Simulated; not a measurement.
# Thickness series of a TaN/SiC/MgB2 junction, part 2 of 6

Aim: the conductance of TaN/SiC/MgB2 junctions as the barrier thickens. The lower electrode is TaN rock salt(111), the upper one MgB2 AlB2(0001); the barrier is SiC wurtzite(0001) (whole bilayers). In the first transport cell, after relaxation, the nearest pair of electrode and barrier is Ta–C at 2.13 Å, along the normal, at the lower face and Mg–Si at 2.95 Å, at a slant, at the upper one. All share a net of side 3.108 Å, which strains the lower electrode by -0.6 %, the upper one by +1.2 % and the barrier by +0.6 %, against typed lattice constants near PBE's. The first steps treat the bulk electrodes alone.

PBE DFT, plane waves, PAW files (the session's first sound run).

So far: Set-up; The strained electrode, 6 atoms, electrode TaN rock salt(111).

### Step 3. Layer spacing of the electrode, 3 atoms, electrode MgB2 AlB2(0001)

System of this step: MgB2. The structure is hexagonal, space group P6/mmm (No. 191). The conventional cell has a = 3.108 Å, b = 3.108 Å, c = 3.499 Å, α = 90.00°, β = 90.00°, γ = 120.00°. Nearest to Mg lie 12 B at 2.51 Å. Nearest to B lie 3 B at 1.79 Å and 6 Mg at 2.51 Å. Farther neighbours are not listed.

The electrode is held to the junction's net and relaxed along the normal; its spacing is used for the ideal lead layers.

input.yaml reads:

```yaml
crystal:
  lattice:
    - [3.108, 0.0, 0.0]
    - [-1.554, 2.691606955, 0.0]
    - [0.0, 0.0, 3.4994143322]
  atoms:
    - { symbol: Mg, position: [0.0, 0.0, 0.0] }
    - { symbol: B, position: [0.3333333333, 0.6666666667, 0.5] }
    - { symbol: B, position: [0.6666666667, 0.3333333333, 0.5] }
kpoints:
  mp_grid: { grid: [12, 12, 9] }
scf:
  occupations: { method: fermi_dirac, width: 0.1 }
  max_iter: 150
hamiltonian:
  xc: pbe
relax:
  f_tol: 0.01
  max_steps: 40
  cell: { fix: [a, b, angles] }
```

Command:

```bash
$ dft run input.yaml --threads 4 --pin off --max-ram 10240MiB --backend cpu --events-out ev --progress --plain --runs-dir out
```

Numbers of over 12 decimals in the logs are rounded to 6 here.

The program printed:

```text
[...]
Crystal: 3 atoms, lattice volume = 29.274 Å³
Basis set: ecut = 420 eV, 563 PW (Γ), exchange–correlation on 48×48×48 points (8 copies of the dense FFT grid, shifted against one another)
Bands: 12, of which v1, the nominal top of the filled ones, is band 8 counted from 1 (7 counted from 0)
Symmetry: 24 space group operations
[...]
k-points: 95 of 1296
[...]
SCF iter   1: F=—  HF=-2236.025465 eV  |F-HF|=—  |Δ(HF+E_count)|=         —  Δρ=1.11e-3  dr2=2.00e-4  ethr=1.77e-3  ⟨swp⟩=5.0  Hψ=6037  notcnv=0
[...]
SCF iter   6: F=-2236.026259 eV  HF=-2236.026259 eV  |F-HF|=2.25e-9  |Δ(HF+E_count)|=   5.43e-9  Δρ=2.36e-6  dr2=2.73e-9  ethr=5.65e-11  ⟨swp⟩=2.0  Hψ=3778  notcnv=0
SCF 1 converged in 6 iterations: F = -2236.026259 eV  dr2 = 2.73e-9
[...]
relax step   1: F+E_penalty+E_count = -2236.02625927 eV  Δ(F+E_penalty+E_count) = +0.000e0 eV  max|allowed force component| = 1.511e-16 eV/Å  Δτ_max = 0.0000 Å  P = -2.771 GPa  Ω = 29.274 Å³  fix = [a, b, alpha, beta, gamma]  reactions: a -4.601, b -4.601 GPa  (6 SCF iters, dr2 threshold 1.00e-7 eV, accepted)
Crystal: 3 atoms, lattice volume = 29.368 Å³
[...]
SCF iter   3: F=-2236.026440 eV  HF=-2236.026440 eV  |F-HF|=2.45e-8  |Δ(HF+E_count)|=   2.30e-7  Δρ=3.70e-5  dr2=1.66e-7  ethr=1.87e-9  ⟨swp⟩=4.0  Hψ=3513  notcnv=0
SCF 2 converged in 3 iterations: F = -2236.026440 eV  dr2 = 1.66e-7
relax step   2: F+E_penalty+E_count = -2236.02644031 eV  Δ(F+E_penalty+E_count) = -1.810e-4 eV  max|allowed force component| = 2.375e-16 eV/Å  Δτ_max = 0.0000 Å  P = -3.101 GPa  Ω = 29.368 Å³  energy of the carried Pulay correction = -9.246e-5 eV  fix = [a, b, alpha, beta, gamma]  reactions: a -4.679, b -4.679 GPa  (3 SCF iters, dr2 threshold 3.00e-7 eV, accepted)
Crystal: 3 atoms, lattice volume = 29.374 Å³
[...]
SCF iter   4: F=-2236.026435 eV  HF=-2236.026435 eV  |F-HF|=6.18e-11  |Δ(HF+E_count)|=  5.78e-10  Δρ=7.39e-7  dr2=6.89e-11  ethr=4.51e-11  ⟨swp⟩=4.0  Hψ=3473  notcnv=0
SCF 3 converged in 4 iterations: F = -2236.026435 eV  dr2 = 6.89e-11
relax step   3: F+E_penalty+E_count = -2236.02643539 eV  Δ(F+E_penalty+E_count) = +4.915e-6 eV  max|allowed force component| = 7.401e-17 eV/Å  Δτ_max = 0.0000 Å  P = -3.124 GPa  Ω = 29.374 Å³  energy of the carried Pulay correction = -9.839e-5 eV  fix = [a, b, alpha, beta, gamma]  reactions: a -4.687, b -4.687 GPa  (4 SCF iters, dr2 threshold 7.21e-9 eV, accepted)
[...]
SCF iter   4: F=-2236.026526 eV  HF=-2236.026526 eV  |F-HF|=4.55e-12  |Δ(HF+E_count)|=   3.49e-9  Δρ=1.38e-7  dr2=3.60e-12  ethr=1.00e-12  ⟨swp⟩=4.1  Hψ=5204  notcnv=0
SCF 4 converged in 4 iterations: F = -2236.026526 eV  dr2 = 3.60e-12
relax step   4: F+E_penalty+E_count = -2236.02652605 eV  Δ(F+E_penalty+E_count) = -9.066e-5 eV  max|allowed force component| = 4.318e-17 eV/Å  Δτ_max = 0.0000 Å  P = -3.121 GPa  Ω = 29.374 Å³  fix = [a, b, alpha, beta, gamma]  reactions: a -4.685, b -4.685 GPa  stress off target by 7.38e-3 GPa on what of the cell is left free  SCF on the basis re-selected at this cell (its energy is not comparable with the rows above)  (4 SCF iters)
[...]
SCF converged after 4 iterations
Free energy (F): -2236.026526 eV
[...]
Internal energy: -2236.006005 eV  (E = F + TS)
E sigma→0 (E₀):  -2236.016265 eV
Entropy (-TS):   -0.020521 eV (-6.840 meV/atom)
Fermi energy:    9.055125 eV
[...]
--- Stress (GPa, compression-positive) ---
       -4.684787      -0.000000       0.000000
       -0.000000      -4.684787       0.000000
        0.000000       0.000000       0.007377
  P = ⅓ Tr σ = -3.1207 GPa (-31.207 kbar)
--- Relaxed structure (3 steps of the walk, 3 accepted, 1 SCFs on fresh bases) ---
[...]
cell:  # Å, volume = 29.3736 Å³
    - [3.108000, 0, 0.0]
    - [-1.554000, 2.691607, 0.0]
    - [0.0, 0.0, 3.511277]
  atoms:
    - { symbol: Mg, position: [0, 0, 0.0] }
    - { symbol: B, position: [0.333333, 0.666667, 0.500000] }
    - { symbol: B, position: [0.666667, 0.333333, 0.500000] }
```

Wall time 1.6 s (4 threads of Arm Neoverse V2, shared host); peak memory 0.32 GiB; 5.2 s of CPU time.

The steps of the relaxation:

```
step  energy less that of the first step (eV)  largest force component (eV/Å)  pressure (GPa)  volume (Å³)
   1                                   0.0000                          0.0000           -2.77        29.27
   2                                  -0.0002                          0.0000           -3.10        29.37
   3                                  -0.0002                          0.0000           -3.12        29.37
  4*                                  -0.0003                          0.0000           -3.12        29.37
```

Relaxation steps marked * repeat the geometry before them on a plane-wave basis chosen anew for their cell, so energy and pressure can jump there.

Forces are held to the 24 operations that the run works with; a distortion that breaks them can't arise in this run.

```
conventional cell, symmetrised  before  after  change
                         a (Å)   3.108  3.108  +0.0 %
                         b (Å)   3.108  3.108  +0.0 %
                         c (Å)   3.499  3.511  +0.3 %
              volume (Å³/atom)    9.76   9.79  +0.3 %
```

The relaxed structure:

```xyz
3
Lattice="3.1080 0.0000 0.0000 -1.5540 2.6916 0.0000 0.0000 0.0000 3.5113" Properties=species:S:1:pos:R:3 pbc="T T T"
Mg    0.0000    0.0000    0.0000
B     0.0000    1.7944    1.7556
B     1.5540    0.8972    1.7556
```

Numbers from this step:

| Property | Result |
| --- | --- |
| free energy | -2236.0265 eV |
| Fermi energy | 9.055 eV |
| pressure | -3.121 GPa |

### Step 4. Relaxing the interfaces

System of this step: TaN/SiC/MgB2. The cell holds 18 atoms: 2 N, 2 Ta, 4 C, 4 Si, 2 Mg and 4 B. Cell: a = 3.108 Å, b = 3.108 Å, c = 37.637 Å, α = 90.0°, β = 90.0°, γ = 120.0°. Vacuum lies along c.

Tunnelling depends exponentially on distance, so the interfaces are relaxed first. A short slab in vacuum serves: only the barrier and the layers next to it are taken over, and later cells can add or drop layers in the barrier's middle. The dipole correction removes the field that unlike faces would set up across the vacuum.

input.yaml reads:

```yaml
crystal:
  lattice:
    - [3.108, 0.0, 0.0]
    - [-1.554, 2.691606955, 0.0]
    - [0.0, 0.0, 37.6367780953]
  atoms:
    - { symbol: "N", position: [0.0, 0.0, 0.2125580457] }
    - { symbol: Ta, position: [0.33333333, 0.66666667, 0.2465917767] }
    - { symbol: "N", position: [0.66666667, 0.33333333, 0.2806255077] }
    - { symbol: Ta, position: [0.0, 0.0, 0.3146592387] }
    - { symbol: C, position: [0.0, 0.0, 0.3813493255] }
    - { symbol: Si, position: [0.33333333, 0.66666667, 0.3978509273] }
    - { symbol: C, position: [0.33333333, 0.66666667, 0.4484290075] }
    - { symbol: Si, position: [0.0, 0.0, 0.4649306093] }
    - { symbol: C, position: [0.0, 0.0, 0.5155086896] }
    - { symbol: Si, position: [0.33333333, 0.66666667, 0.5320102913] }
    - { symbol: C, position: [0.33333333, 0.66666667, 0.5825883716] }
    - { symbol: Si, position: [0.0, 0.0, 0.5990899734] }
    - { symbol: Mg, position: [0.33333333, 0.66666667, 0.6479740783] }
    - { symbol: B, position: [0.66666667, 0.33333333, 0.6944633703] }
    - { symbol: B, position: [0.0, 0.0, 0.6944633703] }
    - { symbol: Mg, position: [0.33333333, 0.66666667, 0.7409526623] }
    - { symbol: B, position: [0.66666667, 0.33333333, 0.7874419543] }
    - { symbol: B, position: [0.0, 0.0, 0.7874419543] }
kpoints:
  mp_grid: { grid: [8, 8, 1] }
scf:
  occupations: { method: fermi_dirac, width: 0.1 }
  max_iter: 150
hamiltonian:
  xc: pbe
efield:
  axis: 3
  dipole_correction: true
relax:
  f_tol: 0.04
  max_steps: 60
output:
  forces: true
```

The program printed:

```text
[...]
Crystal: 18 atoms, lattice volume = 314.851 Å³
Basis set: ecut = 420 eV, 6113 PW (Γ), exchange–correlation on 48×48×512 points (8 copies of the dense FFT grid, shifted against one another)
Bands: 68, of which v1, the nominal top of the filled ones, is band 50 counted from 1 (49 counted from 0)
Symmetry: 6 space group operations
[...]
k-points: 10 of 64 (time reversal used)
[...]
SCF iter   1: F=—  HF=-28651.566859 eV  |F-HF|=—  |Δ(HF+E_count)|=         —  Δρ=1.26e-2  dr2=4.95e1  ethr=1.77e-3  p=0.027 e·Å  D=1.54e-2 V/Å  ΔV_dip=-0.58 eV  dr2_dipole=4.83e1  V_vac-E_F(+/−)=6.44/7.00 eV  ⟨swp⟩=8.2  Hψ=3585  notcnv=0  defer=39
efield: sawtooth ramp at fractional position 0.9500 (placed from the atoms, in the widest stretch of the axis that holds none; the zero of the levels goes with the place), width 0.1000; the density the first Hamiltonian is built on has a dipole p = 0.027 e·Å; the dipole correction subtracts the counter field D = 1.54e-2 V/Å, which shifts the + side's vacuum level by -0.58 eV against the − side's; the planar-averaged density in the ramp window peaks in size at 7.4e-5 e/Å³
[...]
SCF iter   2: F=—  HF=-28651.563111 eV  |F-HF|=—  |Δ(HF+E_count)|=   3.75e-3  Δρ=1.48e-2  dr2=3.03e1  ethr=1.77e-3  p=0.084 e·Å  D=4.84e-2 V/Å  ΔV_dip=-1.82 eV  dr2_dipole=1.48e1  V_vac-E_F(+/−)=5.84/7.66 eV  ⟨swp⟩=3.2  Hψ=1041  notcnv=0  defer=63
[...]
SCF iter   8: F=-28651.121297 eV  HF=-28651.121316 eV  |F-HF|=1.93e-5  |Δ(HF+E_count)|=   3.02e-6  Δρ=1.98e-5  dr2=1.35e-5  ethr=4.00e-8  p=0.080 e·Å  D=4.60e-2 V/Å  ΔV_dip=-1.73 eV  dr2_dipole=7.16e-6  V_vac-E_F(+/−)=5.89/7.62 eV  ⟨swp⟩=4.8  Hψ=2162  notcnv=0
SCF 1 converged in 8 iterations: F = -28651.121297 eV  dr2 = 1.35e-5
[...]
relax step   1: F+E_penalty+E_count = -28651.12129676 eV  Δ(F+E_penalty+E_count) = +0.000e0 eV  max|allowed force component| = 5.060e0 eV/Å  Δτ_max = 0.0000 Å  (8 SCF iters, dr2 threshold 4.00e-5 eV, accepted)
[...]
SCF iter   1: F=—  HF=-28652.817073 eV  |F-HF|=—  |Δ(HF+E_count)|=         —  Δρ=1.45e-2  dr2=4.55e0  ethr=3.10e-3  p=0.080 e·Å  D=4.60e-2 V/Å  ΔV_dip=-1.73 eV  dr2_dipole=5.14e0  V_vac-E_F(+/−)=5.80/7.53 eV  ⟨swp⟩=5.2  Hψ=1779  notcnv=0  defer=68
efield: sawtooth ramp at fractional position 0.9500 (handed on by an earlier solve), width 0.1000; the density the first Hamiltonian is built on has a dipole p = 0.080 e·Å; the dipole correction subtracts the counter field D = 4.60e-2 V/Å, which shifts the + side's vacuum level by -1.73 eV against the − side's; the planar-averaged density in the ramp window peaks in size at 4.4e-6 e/Å³
[...]
SCF iter   2: F=—  HF=-28652.873034 eV  |F-HF|=—  |Δ(HF+E_count)|=   5.60e-2  Δρ=1.83e-2  dr2=6.01e0  ethr=3.10e-3  p=-0.055 e·Å  D=-3.14e-2 V/Å  ΔV_dip=1.18 eV  dr2_dipole=4.23e0  V_vac-E_F(+/−)=5.94/4.76 eV  ⟨swp⟩=3.9  Hψ=1326  notcnv=0  defer=66
[...]
SCF iter   7: F=-28652.519699 eV  HF=-28652.519759 eV  |F-HF|=5.96e-5  |Δ(HF+E_count)|=   1.48e-5  Δρ=3.31e-5  dr2=3.59e-5  ethr=1.00e-7  p=-0.000 e·Å  D=-1.50e-4 V/Å  ΔV_dip=0.01 eV  dr2_dipole=2.63e-5  V_vac-E_F(+/−)=5.88/5.88 eV  ⟨swp⟩=3.6  Hψ=2671  notcnv=0
SCF 2 converged in 7 iterations: F = -28652.519699 eV  dr2 = 3.59e-5
[...]
relax step   2: F+E_penalty+E_count = -28652.51969896 eV  Δ(F+E_penalty+E_count) = -1.398e0 eV  max|allowed force component| = 1.302e0 eV/Å  Δτ_max = 0.1944 Å  (7 SCF iters, dr2 threshold 1.00e-4 eV, accepted)
[...]
SCF iter   7: F=-28653.020961 eV  HF=-28653.020992 eV  |F-HF|=3.04e-5  |Δ(HF+E_count)|=   2.45e-5  Δρ=7.04e-5  dr2=3.60e-5  ethr=1.00e-7  p=-0.016 e·Å  D=-9.35e-3 V/Å  ΔV_dip=0.35 eV  dr2_dipole=4.84e-8  V_vac-E_F(+/−)=5.87/5.52 eV  ⟨swp⟩=3.3  Hψ=2544  notcnv=0
SCF 3 converged in 7 iterations: F = -28653.020961 eV  dr2 = 3.60e-5
relax step   3: F+E_penalty+E_count = -28653.02096123 eV  Δ(F+E_penalty+E_count) = -5.013e-1 eV  max|allowed force component| = 7.244e-1 eV/Å  Δτ_max = 0.1947 Å  (7 SCF iters, dr2 threshold 1.00e-4 eV, accepted)
[...]
relax step   4: F+E_penalty+E_count = -28653.17448391 eV  Δ(F+E_penalty+E_count) = -1.535e-1 eV  max|allowed force component| = 2.227e-1 eV/Å  Δτ_max = 0.1938 Å  (7 SCF iters, dr2 threshold 3.47e-5 eV, accepted)
[...]
relax step   5: F+E_penalty+E_count = -28653.18118881 eV  Δ(F+E_penalty+E_count) = -6.705e-3 eV  max|allowed force component| = 1.153e-1 eV/Å  Δτ_max = 0.0698 Å  (7 SCF iters, dr2 threshold 4.68e-6 eV, accepted)
SCF iter   1: F=—  HF=-28653.184429 eV  |F-HF|=—  |Δ(HF+E_count)|=         —  Δρ=1.20e-3  dr2=3.07e-2  ethr=1.63e-4  p=-0.010 e·Å  D=-5.96e-3 V/Å  ΔV_dip=0.22 eV  dr2_dipole=1.18e-3  V_vac-E_F(+/−)=5.84/5.62 eV  ⟨swp⟩=2.0  Hψ=1214  notcnv=0  defer=67
[...]
SCF iter   7: F=-28653.182605 eV  HF=-28653.182605 eV  |F-HF|=2.89e-8  |Δ(HF+E_count)|=   4.43e-8  Δρ=1.49e-6  dr2=4.50e-8  ethr=1.00e-10  p=-0.009 e·Å  D=-5.33e-3 V/Å  ΔV_dip=0.20 eV  dr2_dipole=1.20e-8  V_vac-E_F(+/−)=5.84/5.64 eV  ⟨swp⟩=5.0  Hψ=2109  notcnv=0
SCF 6 converged in 7 iterations: F = -28653.182605 eV  dr2 = 4.50e-8
relax step   6: F+E_penalty+E_count = -28653.18260520 eV  Δ(F+E_penalty+E_count) = -1.416e-3 eV  max|allowed force component| = 2.723e-2 eV/Å  Δτ_max = 0.0156 Å  (7 SCF iters, accepted)
SCF converged after 7 iterations
Free energy (F): -28653.182605 eV
[...]
Internal energy: -28653.022554 eV  (E = F + TS)
E sigma→0 (E₀):  -28653.102580 eV
Entropy (-TS):   -0.160051 eV (-8.892 meV/atom)
Fermi energy:    4.829692 eV
Dipole field:    D = -0.005450 V/Å  (p = -0.009482 e·Å, saw-weighted, corrected)
Work function:   Φ+ = 5.8457 eV   Φ− = 5.6407 eV
Levels:          The Fermi level and band energies are counted from a zero that moves with the ramp; work functions are not
[...]
--- Forces (eV/Å), atoms counted from 1 ---
  atom   1  N      0.00000000    -0.00000000     0.00266676
  atom   2  Ta     0.00000000    -0.00000000     0.01074458
  atom   3  N     -0.00000000     0.00000000    -0.02723416
  atom   4  Ta     0.00000000    -0.00000000     0.01001289
  atom   5  C     -0.00000000     0.00000000     0.00138774
  atom   6  Si     0.00000000    -0.00000000    -0.00209026
  atom   7  C      0.00000000    -0.00000000    -0.00336656
  atom   8  Si    -0.00000000     0.00000000     0.00160446
  atom   9  C     -0.00000000     0.00000000     0.00997587
  atom  10  Si     0.00000000    -0.00000000    -0.00252831
  atom  11  C      0.00000000    -0.00000000     0.00107565
  atom  12  Si    -0.00000000     0.00000000    -0.00875226
  atom  13  Mg    -0.00000000     0.00000000     0.00490589
  atom  14  B     -0.00000000     0.00000000     0.00195358
  atom  15  B      0.00000000    -0.00000000    -0.00533697
  atom  16  Mg     0.00000000     0.00000000     0.00431777
  atom  17  B     -0.00000000     0.00000000    -0.00350136
  atom  18  B      0.00000000    -0.00000000     0.00416133
  max |Σ_I F_I| component: 3.36e-6 eV/Å
--- Relaxed structure (6 steps of the walk, 6 accepted, 0 SCFs on fresh bases) ---
  F+E_penalty+E_count = -28653.18260520 eV   max|allowed force component| = 2.723e-2 eV/Å
  atoms:
    - { symbol: N, position: [-4.05099464073775e-18, 2.250143406952083e-17, 0.221779] }
    - { symbol: Ta, position: [0.333333, 0.666667, 0.246251] }
    - { symbol: N, position: [0.666667, 0.333333, 0.281788] }
    - { symbol: Ta, position: [-1.259316329690195e-17, 2.2501434069520825e-17, 0.317526] }
    - { symbol: C, position: [-2.6209526029926127e-17, 2.2501434069520825e-17, 0.374088] }
    - { symbol: Si, position: [0.333333, 0.666667, 0.389651] }
    - { symbol: C, position: [0.333333, 0.666667, 0.440882] }
    - { symbol: Si, position: [-2.681668222348112e-17, 2.2501434069520825e-17, 0.457218] }
    - { symbol: C, position: [-2.6397521149120755e-17, 2.2501434069520825e-17, 0.508108] }
    - { symbol: Si, position: [0.333333, 0.666667, 0.524560] }
    - { symbol: C, position: [0.333333, 0.666667, 0.575455] }
    - { symbol: Si, position: [-2.4877480909458122e-17, 2.250143406952083e-17, 0.592820] }
    - { symbol: Mg, position: [0.333333, 0.666667, 0.654911] }
    - { symbol: B, position: [0.666667, 0.333333, 0.702081] }
    - { symbol: B, position: [-5.879209437339776e-18, 2.2501434069520822e-17, 0.702324] }
    - { symbol: Mg, position: [0.333333, 0.666667, 0.749630] }
    - { symbol: B, position: [0.666667, 0.333333, 0.795032] }
    - { symbol: B, position: [-6.5214247711054925e-18, 2.2501434069520822e-17, 0.794825] }
```

It took 25 s on 4 threads; peak memory 0.88 GiB; 98 s of CPU time.

The steps of the relaxation:

```
step  energy less that of the first step (eV)  largest force component (eV/Å)
   1                                   0.0000                          5.0605
   2                                  -1.3984                          1.3015
   3                                  -1.8997                          0.7244
   4                                  -2.0532                          0.2227
   5                                  -2.0599                          0.1153
   6                                  -2.0613                          0.0272
```

Forces are held to the 6 operations that the run works with; a distortion that breaks them can't arise in this run.

The atoms that moved most (Å):

```
atom     dx     dy      dz  length
  N1  0.000  0.000   0.347   0.347
Mg16  0.000  0.000   0.327   0.327
 Si6  0.000  0.000  -0.309   0.309
 B15  0.000  0.000   0.296   0.296
 Si8  0.000  0.000  -0.290   0.290
 B14  0.000  0.000   0.287   0.287
 B17  0.000  0.000   0.286   0.286
  C7  0.000  0.000  -0.284   0.284
```

Final coordinates:

```cif
data_structure
_symmetry_space_group_name_H-M 'P 1'
_symmetry_Int_Tables_number 1
_cell_length_a 3.1080
_cell_length_b 3.1080
_cell_length_c 37.6368
_cell_angle_alpha 90.000
_cell_angle_beta 90.000
_cell_angle_gamma 120.000
_cell_volume 314.85
loop_
_atom_site_label
_atom_site_type_symbol
_atom_site_fract_x
_atom_site_fract_y
_atom_site_fract_z
_atom_site_occupancy
N1 N 0.00000 0.00000 0.22178 1
Ta2 Ta 0.33333 0.66667 0.24625 1
N3 N 0.66667 0.33333 0.28179 1
Ta4 Ta 0.00000 0.00000 0.31753 1
C5 C 0.00000 0.00000 0.37409 1
Si6 Si 0.33333 0.66667 0.38965 1
C7 C 0.33333 0.66667 0.44088 1
Si8 Si 0.00000 0.00000 0.45722 1
C9 C 0.00000 0.00000 0.50811 1
Si10 Si 0.33333 0.66667 0.52456 1
C11 C 0.33333 0.66667 0.57545 1
Si12 Si 0.00000 0.00000 0.59282 1
Mg13 Mg 0.33333 0.66667 0.65491 1
B14 B 0.66667 0.33333 0.70208 1
B15 B 0.00000 0.00000 0.70232 1
Mg16 Mg 0.33333 0.66667 0.74963 1
B17 B 0.66667 0.33333 0.79503 1
B18 B 0.00000 0.00000 0.79483 1
```

Numbers from this step:

```yaml
free_energy: -28653.1826 eV
fermi_energy: 4.830 eV
work_function_upper_face: 5.846 eV
work_function_lower_face: 5.641 eV
dipole_moment: -0.009482 e·Å
dipole_field: -0.005450 V/Å
```

The largest force component on a free atom ends at 0.027 eV/Å. The work functions of the outer faces are 5.64 and 5.85 eV.

(Part 2 of 6 ends here.)

[Logs are printed without paths, hosts, clocks, repeated set-up lines and the standing remarks that a program may print on its own settings, such as how far it seeks lower states.]

[Hosts, paths, dates, database ids (printed as entryN), source tags and the programs' standing remarks are cut or masked in the printed files.]
